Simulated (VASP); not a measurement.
Write the native input for VASP 6.6.1 that does the following.

| Item | Value |
| --- | --- |
| Task | single point |
| Functional | PBE |
| Potentials or basis | VASP PAW PBE potentials, release 64 (B, As) |
| Cutoff | 520 eV |
| k mesh | 6 × 6 × 1 |
| Occupations | gaussian, width 0.1 eV |
| Spin | no spin polarisation |
| Dipole correction | yes |
| Further INCAR settings | ALGO = Normal; EDIFF = 1e-06; NBANDS = 11 |

The structure of BAs lies in POSCAR:

```
BAs
1.0
    3.3050990000      0.0000000000      0.0000000000
   -1.6525500000      2.8623000000      0.0000000000
    0.0000000000      0.0000000000     18.0000000000
B As
1 1
Direct
    0.3333333300      0.6666666700      0.5000000000
    0.6666666700      0.3333333300      0.5000000000
```

The cell was built by a generator and needn't be a form met in nature.

One way to write it, as run:

INCAR

```
  PREC = Accurate
  ENCUT = 520
  EDIFF = 1E-6
  ISMEAR = 0
  SIGMA = 0.1
  LREAL = F
  LASPH = T
  NELM = 100
  ALGO = Normal
  ISIF = 2
  LWAVE = F
  LCHARG = F
  LDIPOL = T
  IDIPOL = 3
  DIPOL = 0.5 0.5 0.500
  GGA = PE
  NBANDS = 11
```

KPOINTS

```
regular mesh
0
Gamma
  6 6 1
```

Potentials or basis: VASP PAW PBE potentials, release 64 (B, As).

Run with:

```bash
$ cat potpaw_PBE.64/B/POTCAR potpaw_PBE.64/As/POTCAR > POTCAR
$ mpirun -np 1 vasp_std > vasp.out
```

It gave:

The band gap on the k mesh is 0.67 eV, direct.

Run time: 22 s on 1 thread of Intel(R) Xeon(R) Platinum 8488C (Sapphire Rapids) (shared host), peak memory 0.31 GiB.
